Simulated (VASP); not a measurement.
# Fe (Fd-3m) in VASP: settings compared

The runs below take Fe through electric field gradients, with PBEsol, r2SCAN.

All numbers are computed with VASP 6.6.1; they aren't measurements. Logs are shortened: lines on timing, memory, paths and dates and some standing lists are left out, and cuts for length are marked.

**1. The crystal as given**

It takes space group Fd-3m (No. 227, cubic). The conventional cell has a = 4.872 Å, b = 4.872 Å, c = 4.872 Å, α = 90.00°, β = 90.00°, γ = 90.00°. Around Fe (site symmetry -43m) lie 4 Fe at 2.11 Å.

This isn't the form of Fe at room conditions, which is bcc.

**2. Electric field gradients, PBEsol, collinear spin, typed start**

The input, INCAR:

```
SYSTEM = Fe
PREC     = Accurate       ! precision mode
ENCUT    = 520            ! plane-wave cutoff, eV
EDIFF    = 1E-8           ! SCF threshold, eV
ISMEAR   = -1             ! smearing method
SIGMA    = 0.03           ! smearing width, eV
LREAL    = .False.        ! projectors in reciprocal space
LASPH    = .True.         ! aspherical terms in the spheres
NELM     = 150            ! most SCF steps
ALGO     = Normal         ! electronic algorithm
ISIF     = 2              ! what is computed and relaxed
LWAVE    = .False.        ! write WAVECAR
LCHARG   = .False.        ! write CHGCAR
ISPIN    = 2              ! spin polarisation
MAGMOM   = 3 3            ! initial moments
LORBIT   = 11             ! projections on sites
LMAXMIX  = 4              ! l up to which the mixer works
GGA      = PS             ! functional
LEFG     = .True.       
NBANDS   = 19             ! bands
```

The input, KPOINTS:

```
regular mesh
0
Gamma
  13 13 13
  0 0 0
```

The input, POSCAR:

```
Fe
1.0
    0.0000000000      2.4361501015      2.4361501015
    2.4361501015      0.0000000000      2.4361501015
    2.4361501015      2.4361501015      0.0000000000
Fe
2
Direct
    0.0000000000      0.0000000000      0.0000000000
    0.2500000000      0.2500000000      0.2500000000
```

Potentials or basis: VASP PAW PBE potentials, release 64 (Fe).

Started as:

```bash
$ cat potpaw_PBE.64/Fe/POTCAR > POTCAR
$ mpirun -np 1 vasp_std > vasp.out
```

OUTCAR:

```text
SYSTEM = Fe
   PREC = Accurate
   ENCUT = 520
   EDIFF = 1E-8
   ISMEAR = -1
   LREAL = .False.
   LASPH = .True.
   NELM = 150
   ISIF = 2
   ISPIN = 2
   LORBIT = 11
   GGA = PS

 ion  position               nearest neighbor table
   1  0.000  0.000  0.000-   2 2.11   2 2.11   2 2.11   2 2.11
   2  0.250  0.250  0.250-   1 2.11   1 2.11   1 2.11   1 2.11

  LATTYP: Found a face centered cubic cell.
 ALAT       =     4.8723002030

  Lattice vectors:

 A1 = (   0.0000000000,   2.4361501015,   2.4361501015)
 A2 = (   2.4361501015,   0.0000000000,   2.4361501015)
 A3 = (   2.4361501015,   2.4361501015,   0.0000000000)

Analysis of symmetry for initial positions (statically):
=====================================================================
 Subroutine PRICEL returns:
 Original cell was already a primitive cell.

 Routine SETGRP: Setting up the symmetry group for a
 face centered cubic supercell.

 Subroutine GETGRP returns: Found 48 space group operations
 (whereof 24 operations were pure point group operations)
 out of a pool of 48 trial point group operations.

The static configuration has the point symmetry T_d .
 The point group associated with its full space group is O_h .

Analysis of symmetry for dynamics (positions and initial velocities):
=====================================================================
 Subroutine PRICEL returns:
 Original cell was already a primitive cell.

 Routine SETGRP: Setting up the symmetry group for a
 face centered cubic supercell.

 Subroutine GETGRP returns: Found 48 space group operations
 (whereof 24 operations were pure point group operations)
 out of a pool of 48 trial point group operations.

The dynamic configuration has the point symmetry T_d .
 The point group associated with its full space group is O_h .

Analysis of structural, dynamic, and magnetic symmetry:
=====================================================================
 Subroutine PRICEL returns:
 Original cell was already a primitive cell.

 Routine SETGRP: Setting up the symmetry group for a
 face centered cubic supercell.

 Subroutine GETGRP returns: Found 48 space group operations
 (whereof 24 operations were pure point group operations)
 out of a pool of 48 trial point group operations.

[... 163 lines left out ...]
      1      -3.2599      1.00000
      2       0.6803      1.00000
      3       0.6803      1.00000
      4       0.9830      1.00000
      5       0.9830      1.00000
      6       0.9830      1.00000
[... 517 lines left out ...]
     18      21.7786      0.00000
     19      23.4543      0.00000

 [... further k-points ...]

 spin component 2

 k-point     1 :       0.0000    0.0000    0.0000
  band No.  band energies     occupation
      1      -3.2599      1.00000
      2       0.6803      1.00000
      3       0.6803      1.00000
      4       0.9830      1.00000
      5       0.9830      1.00000
      6       0.9830      1.00000
[... 517 lines left out ...]
     18      21.7786      0.00000
     19      23.4543      0.00000

 [... further k-points ...]
[... 5 lines left out ...]
  --------------------------------------------------------------------------------------
  -------------------------------------------------------------------------------------
  Total       -1.4479821     -1.4479821     -1.4479821      0.0000000     -0.0000000     -0.0000000
  in kB      -80.2290478    -80.2290478    -80.2290478      0.0000000     -0.0000000     -0.0000000
  external PRESSURE =     -80.2290478 kB  Pullay stress =       0.0000000 kB

 VOLUME and BASIS-vectors are now :
 -----------------------------------------------------------------------------
  energy-cutoff  :      520.00
  volume of cell :       28.92
      direct lattice vectors                 reciprocal lattice vectors
     0.000000000  2.436150101  2.436150101    -0.205241869  0.205241869  0.205241869
     2.436150101  0.000000000  2.436150101     0.205241869 -0.205241869  0.205241869
     2.436150101  2.436150101  0.000000000     0.205241869  0.205241869 -0.205241869

 POSITION                                       TOTAL-FORCE (eV/Angst)
 -----------------------------------------------------------------------------------
      0.00000      0.00000      0.00000         0.000000      0.000000      0.000000
      1.21808      1.21808      1.21808        -0.000000     -0.000000     -0.000000
 -----------------------------------------------------------------------------------
    total drift:                                0.000000      0.000000      0.000000

  FREE ENERGIE OF THE ION-ELECTRON SYSTEM (eV)
  ---------------------------------------------------
  free  energy   TOTEN  =       -15.2771841752 eV

  energy  without entropy=      -15.2701802756  energy(sigma->0) =      -15.27368223

 Electric field gradients (V/A^2)
---------------------------------------------------------------------
 ion       V_xx      V_yy      V_zz      V_xy      V_xz      V_yz
---------------------------------------------------------------------
   1      -0.000     0.000     0.000     0.001     0.001     0.001
   2      -0.000    -0.000     0.000     0.001     0.001     0.001
---------------------------------------------------------------------

 Electric field gradients after diagonalization (V/A^2)
 (convention: |V_zz| > |V_xx| > |V_yy|)
----------------------------------------------------------------------
 ion       V_xx      V_yy      V_zz     asymmetry (V_yy - V_xx)/ V_zz
----------------------------------------------------------------------
   1      -0.001    -0.001     0.002       0.000
   2      -0.001    -0.001     0.002       0.000
----------------------------------------------------------------------

           NMR quadrupolar parameters

 Cq : quadrupolar parameter    Cq=e*Q*V_zz/h
 eta: asymmetry parameters     (V_yy - V_xx)/ V_zz
 Q  : nuclear electric quadrupole moment in mb (millibarn)
----------------------------------------------------------------------
 ion       Cq(MHz)       eta       Q (mb)
----------------------------------------------------------------------
   1       0.000       0.000       1.000
   2       0.000       0.000       1.000
----------------------------------------------------------------------

 total charge

# of ion       s       p       d       tot
------------------------------------------
    1        0.587   0.440   6.457   7.484
    2        0.587   0.440   6.457   7.484
--------------------------------------------------
tot          1.175   0.879  12.914  14.968

 magnetization (x)

# of ion       s       p       d       tot
------------------------------------------
    1        0.000  -0.000  -0.000  -0.000
    2        0.000  -0.000  -0.000  -0.000
--------------------------------------------------
tot          0.000  -0.000  -0.000  -0.000
```

OSZICAR:

```text
N       E                     dE             d eps       ncg     rms          rms(c)
DAV:   1     0.881836700508E+02    0.88184E+02   -0.74533E+03  6584   0.105E+03
DAV:   2    -0.115429083675E+02   -0.99727E+02   -0.87674E+02  6399   0.200E+02
DAV:   3    -0.152480690468E+02   -0.37052E+01   -0.35617E+01  7071   0.520E+01
DAV:   4    -0.152821165548E+02   -0.34048E-01   -0.34029E-01  7341   0.472E+00
DAV:   5    -0.152825543983E+02   -0.43784E-03   -0.43784E-03  7186   0.494E-01    0.185E+01
DAV:   6    -0.154629378460E+02   -0.18038E+00   -0.70464E+00  7672   0.478E+01    0.358E+00
DAV:   7    -0.152779840975E+02    0.18495E+00   -0.82136E-01  7716   0.170E+01    0.259E+00
DAV:   8    -0.152766166127E+02    0.13675E-02   -0.19864E-02  8268   0.216E+00    0.109E+00
DAV:   9    -0.152774409367E+02   -0.82432E-03   -0.56632E-03  8607   0.110E+00    0.591E-01
DAV:  10    -0.152770818217E+02    0.35912E-03   -0.13949E-03  9235   0.557E-01    0.122E-01
DAV:  11    -0.152771697383E+02   -0.87917E-04   -0.96176E-05  7430   0.138E-01    0.396E-02
DAV:  12    -0.152771850428E+02   -0.15305E-04   -0.91910E-06  9206   0.469E-02    0.133E-02
DAV:  13    -0.152771841672E+02    0.87561E-06   -0.15571E-06  9014   0.159E-02    0.651E-03
DAV:  14    -0.152771842136E+02   -0.46394E-07   -0.11544E-07  7149   0.408E-03    0.242E-03
DAV:  15    -0.152771841965E+02    0.17138E-07   -0.34995E-08  8196   0.264E-03    0.639E-04
DAV:  16    -0.152771841731E+02    0.23405E-07   -0.34749E-09  3771   0.853E-04    0.694E-05
DAV:  17    -0.152771841752E+02   -0.21037E-08   -0.12542E-09  3657   0.437E-04
   1 F= -.15277184E+02 E0= -.15273682E+02  d E =-.700390E-02  mag=     0.0000
```

stdout:

```text
POSCAR found type information on POSCAR Fe
 POSCAR found :  1 types and       2 ions
 scaLAPACK will be used
 -----------------------------------------------------------------------------
|                                                                             |
|                                                                             |
|     You enforced a specific xc type in the INCAR file but a different       |
|     I HOPE YOU KNOW WHAT YOU ARE DOING!                                     |
|                                                                             |
 -----------------------------------------------------------------------------

 LDA part: xc-table for (Slater+PW92), standard interpolation
 POSCAR, INCAR and KPOINTS ok, starting setup
 FFT: planning ... GRIDC
 FFT: planning ... GRID_SOFT
 FFT: planning ... GRID
 WAVECAR not read
 entering main loop
ion   1

ion   2
```

Run time: 63 s. Hardware: 1 thread of Intel Xeon 6975P-C (Granite Rapids), shared host; peak memory 0.21 GiB.

Results:

* Free energy: -15.2772 eV
* Pressure: -8.0 GPa
* Band gap on the k mesh: none (metal or under the smearing width)
* Net moment: 0.00 μB per cell
* Valence electrons inside the program's atomic spheres: Fe 7.48

Electric field gradients, principal values (V/Å²):
| atom | Vxx | Vyy | Vzz |
| --- | --- | --- | --- |
| 1 Fe | -0.001 | -0.001 | 0.002 |
| 2 Fe | -0.001 | -0.001 | 0.002 |

Caveat: the starting moments collapsed, and a magnetic state may lie lower; the PAW data sets were made with another functional, which shifts forces and pressure a little.

**3. Electric field gradients, r2SCAN, collinear spin, typed start (functional r2scan, volume scaled by 0.96, PAW files)**

The input, POSCAR:

```
Fe
1.0
    0.0000000000      2.4032251181      2.4032251181
    2.4032251181      0.0000000000      2.4032251181
    2.4032251181      2.4032251181      0.0000000000
Fe
2
Direct
    0.0000000000      0.0000000000      0.0000000000
    0.2500000000      0.2500000000      0.2500000000
```

The input, INCAR.step1:

```
ALGO     = Normal         # electronic algorithm
EDIFF    = 1E-4           # SCF threshold, eV
ENCUT    = 520            # plane-wave cutoff, eV
GGA      = PE             # functional
ISMEAR   = -1             # smearing method
ISPIN    = 2              # spin polarisation
LASPH    = True           # aspherical terms in the spheres
LCHARG   = False          # write CHGCAR
LMAXMIX  = 4              # l up to which the mixer works
LREAL    = False          # projectors in reciprocal space
LWAVE    = True           # write WAVECAR
MAGMOM   = 3 3            # initial moments
NBANDS   = 19             # bands
NELM     = 150            # most SCF steps
PREC     = Accurate       # precision mode
SIGMA    = 0.03           # smearing width, eV
```

The input, INCAR.step2:

```
ALGO     = Normal         # electronic algorithm
EDIFF    = 1E-8           # SCF threshold, eV
ENCUT    = 520            # plane-wave cutoff, eV
ISIF     = 2              # what is computed and relaxed
ISMEAR   = -1             # smearing method
ISPIN    = 2              # spin polarisation
ISTART   = 1            
LASPH    = True           # aspherical terms in the spheres
LCHARG   = False          # write CHGCAR
LEFG     = True         
LMAXMIX  = 4              # l up to which the mixer works
LMIXTAU  = True         
LORBIT   = 11             # projections on sites
LREAL    = False          # projectors in reciprocal space
LWAVE    = False          # write WAVECAR
MAGMOM   = 3 3            # initial moments
METAGGA  = R2SCAN         # meta-GGA
NBANDS   = 19             # bands
NELM     = 150            # most SCF steps
PREC     = Accurate       # precision mode
SIGMA    = 0.03           # smearing width, eV
```

The input, KPOINTS:

```
k-points
0
Gamma
  13 13 13
```

Potentials or basis: VASP PAW PBE potentials, release 64 (Fe).

Started as:

```bash
$ cat potpaw_PBE.64/Fe/POTCAR > POTCAR
$ cp INCAR.step1 INCAR
$ mpirun -np 1 vasp_std > vasp.out
$ cp INCAR.step2 INCAR
$ mpirun -np 1 vasp_std > vasp.out
```

OUTCAR:

```text
EDIFF = 1E-8
   ENCUT = 520
   ISIF = 2
   ISMEAR = -1
   ISPIN = 2
   ISTART = 1
   LASPH = True
   LORBIT = 11
   LREAL = False
   METAGGA = R2SCAN
   NELM = 150
   PREC = Accurate

 ion  position               nearest neighbor table
   1  0.000  0.000  0.000-   2 2.08   2 2.08   2 2.08   2 2.08
   2  0.250  0.250  0.250-   1 2.08   1 2.08   1 2.08   1 2.08

  LATTYP: Found a face centered cubic cell.
 ALAT       =     4.8064502362

  Lattice vectors:

 A1 = (   0.0000000000,   2.4032251181,   2.4032251181)
 A2 = (   2.4032251181,   0.0000000000,   2.4032251181)
 A3 = (   2.4032251181,   2.4032251181,   0.0000000000)

Analysis of symmetry for initial positions (statically):
=====================================================================
 Subroutine PRICEL returns:
 Original cell was already a primitive cell.

[... 1280 lines left out ...]
      1.20161      1.20161      1.20161         0.000000      0.000000      0.000000
 -----------------------------------------------------------------------------------
    total drift:                                0.000000      0.000000      0.000000

  FREE ENERGIE OF THE ION-ELECTRON SYSTEM (eV)
  ---------------------------------------------------
  free  energy   TOTEN  =       -25.0516647255 eV

  energy  without entropy=      -25.0453361635  energy(sigma->0) =      -25.04850044

 Electric field gradients (V/A^2)
---------------------------------------------------------------------
 ion       V_xx      V_yy      V_zz      V_xy      V_xz      V_yz
---------------------------------------------------------------------
   1      -0.000     0.000     0.000     0.001     0.001     0.001
   2      -0.000     0.000    -0.000     0.001     0.001     0.001
---------------------------------------------------------------------

 Electric field gradients after diagonalization (V/A^2)
 (convention: |V_zz| > |V_xx| > |V_yy|)
----------------------------------------------------------------------
 ion       V_xx      V_yy      V_zz     asymmetry (V_yy - V_xx)/ V_zz
----------------------------------------------------------------------
   1      -0.001    -0.001     0.003       0.000
   2      -0.001    -0.001     0.003       0.000
----------------------------------------------------------------------

           NMR quadrupolar parameters

 Cq : quadrupolar parameter    Cq=e*Q*V_zz/h
 eta: asymmetry parameters     (V_yy - V_xx)/ V_zz
 Q  : nuclear electric quadrupole moment in mb (millibarn)
----------------------------------------------------------------------
 ion       Cq(MHz)       eta       Q (mb)
----------------------------------------------------------------------
   1       0.000       0.000       1.000
   2       0.000       0.000       1.000
----------------------------------------------------------------------

 total charge

# of ion       s       p       d       tot
------------------------------------------
    1        0.609   0.478   6.502   7.589
    2        0.609   0.478   6.502   7.589
--------------------------------------------------
tot          1.219   0.955  13.004  15.178

 magnetization (x)

# of ion       s       p       d       tot
------------------------------------------
    1        0.000   0.000  -0.000  -0.000
    2        0.000   0.000  -0.000  -0.000
--------------------------------------------------
tot          0.000   0.000  -0.000  -0.000
```

OUTCAR.step1:

```text
EDIFF = 1E-4
   ENCUT = 520
   GGA = PE
   ISMEAR = -1
   ISPIN = 2
[... 1304 lines left out ...]
      0.00000      0.00000      0.00000         0.000000      0.000000      0.000000
      1.20161      1.20161      1.20161        -0.000000     -0.000000     -0.000000
 -----------------------------------------------------------------------------------
    total drift:                                0.000000      0.000000      0.000000

  FREE ENERGIE OF THE ION-ELECTRON SYSTEM (eV)
  ---------------------------------------------------
  free  energy   TOTEN  =       -13.9838746736 eV

  energy  without entropy=      -13.9772973711  energy(sigma->0) =      -13.98058602
```

Run time: 3.7 min. Hardware: 1 thread of Intel Xeon 6975P-C (Granite Rapids), shared host; peak memory 0.22 GiB.

What came out:

```
Free energy                                           : -25.0517 eV
Pressure                                              : -0.7 GPa
Band gap on the k mesh                                : none (metal or under the smearing width)
Net moment                                            : 0.00 μB per cell
Valence electrons inside the program's atomic spheres : Fe 7.59
```

Levels at points of the mesh, in eV from the Fermi level:
Spin up:
| k point | band 6 | band 7 | band 8 | band 9 | band 10 | band 11 |
| --- | --- | --- | --- | --- | --- | --- |
| (0.00, 0.00, 0.00) | -2.73 | -0.39 | -0.39 | -0.39 | 1.37 | 1.37 |
Spin down:
```tsv
k point	band 6	band 7	band 8	band 9	band 10	band 11
(0.00, 0.00, 0.00)	-2.73	-0.39	-0.39	-0.39	1.37	1.37
```

Electric field gradients, principal values (V/Å²):
```tsv
atom	Vxx	Vyy	Vzz
1 Fe	-0.001	-0.001	0.003
2 Fe	-0.001	-0.001	0.003
```

Caveat: the starting moments collapsed, and a magnetic state may lie lower; the PAW data sets were made with another functional, which shifts forces and pressure a little.
